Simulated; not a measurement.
# Strain and the gap of AlAs (wurtzite)

AlAs in the wurtzite structure, relaxed with r2SCAN. The symmetry is P6_3mc (No. 186, hexagonal); conventional cell a = 4.007 Å, c = 6.584 Å, 22.89 Å³ an atom. Al is surrounded by 4 As at 2.46–2.47 Å; As is surrounded by 4 Al at 2.46–2.47 Å.

The axes x, y and z are those of this cell:
```
CELL_PARAMETERS angstrom
4.00698 0.00000 0.00000
-2.00349 3.47015 0.00000
0.00000 0.00000 6.58414
ATOMIC_POSITIONS crystal
Al 0.33333 0.66667 0.00026
Al 0.66667 0.33333 0.50026
As 0.33333 0.66667 0.37474
As 0.66667 0.33333 0.87474
```

Unstrained: PBE gives an indirect gap of 1.722 eV, from Γ to k = (1/2, 0, 0.350); the least direct gap is 1.777 eV at Γ. The r2SCAN gap is indirect, 2.132 eV (Γ to M), below the direct gap of 2.287 eV at Γ. With HSE06 the valence top lies at Γ and the conduction bottom at k = (1/2, 0, 0.350), 2.406 eV higher; the smallest vertical gap, at Γ, is 2.525 eV. Meshes: PBE 12×12×4, r2SCAN 12×12×4, HSE06 6×6×4. Strains are changes of length per length, and xy shears are angles. After each strain the atoms were relaxed again with r2SCAN within the symmetry that the strain leaves, so tilts or polar shifts that break it weren't tested; points keep the names that they have in the unstrained zone. No spin polarisation. The prototype was imposed, so other structures may be more stable.

Changes of the least gap in eV (an overlap counts as a negative gap):

| strain | volume change (%) | space group | PBE | r2SCAN | HSE06 | energy rise, r2SCAN (meV/atom) |
| --- | --- | --- | --- | --- | --- | --- |
| xy shear, engineering strain (angle) -4.0 % | 0.0 | P2_1 | – | -0.381 | – | 5.1 |
| epitaxial -2.0 % in the xy plane, free normal strain +0.96 % | -3.0 | P6_3mc | – | -0.156 | – | 10.0 |
| uniaxial +0.5 % along x | +0.5 | Cmc2_1 | – | -0.057 | – | 0.3 |
| isotropic +4.0 % on every length | +12.5 | P6_3mc | – | -0.456 | – | 68.7 |

Xy shear, engineering strain (angle) -4.0 %. r2SCAN: the gap goes from 2.132 to 1.751 eV (-0.381 eV); with r2SCAN the top three valence levels at Γ, grouped 2+1 from the top over 129 meV, become 1+1+1 over 264 meV. Stress change with r2SCAN, compression positive: xx -0.05, yy +0.11, zz -0.05, xy +1.79 GPa.

Epitaxial -2.0 % in the xy plane, free normal strain +0.96 %. r2SCAN: the gap goes from 2.132 to 1.976 eV (-0.156 eV); the edges go from Γ → M to Γ → (1/2, 0, 0.350); with r2SCAN the top three valence levels at Γ, grouped 2+1 from the top over 129 meV, become 2+1 over 414 meV. Stress change with r2SCAN, compression positive: xx +3.72, yy +3.72, zz -0.08 GPa.

Uniaxial +0.5 % along x, other directions held. r2SCAN: the gap goes from 2.132 to 2.075 eV (-0.057 eV); with r2SCAN the top three valence levels at Γ, grouped 2+1 from the top over 129 meV, become 1+1+1 over 123 meV. Stress change with r2SCAN, compression positive: xx -0.69, yy -0.25, zz -0.17 GPa.

Isotropic +4.0 % on every length. r2SCAN: the gap goes from 2.132 to 1.676 eV (-0.456 eV); it turns from indirect (Γ → M) to direct (Γ); with r2SCAN the top three valence levels at Γ, grouped 2+1 from the top over 129 meV, become 2+1 over 100 meV. Stress change with r2SCAN, compression positive: xx -6.89, yy -6.89, zz -7.00 GPa.

Spin-orbit coupling is left out.

Where an edge lies off the special points, it is a point of the mesh or the k point where a search put PBE's edge or least direct gap, reused for the other functionals, whose own edges may lie a little apart.

Coordinates of k points refer to the reciprocal vectors of the primitive cell of the runs.

The meshes of the hybrids are coarse, so their gaps aren't converged to the digits shown.

The splittings at Γ are without spin-orbit coupling, which regroups them where it is of like size or larger.

Wall-clock times with 4 atoms in the input: PBE single point, 6.3 s; r2SCAN single point (5 runs), 15 to 62 s each; HSE06 single point, 2.4 min. They ran on 2 threads (processor not recorded). The times give a sense of scale, and aren't a controlled comparison. The program was a development build.
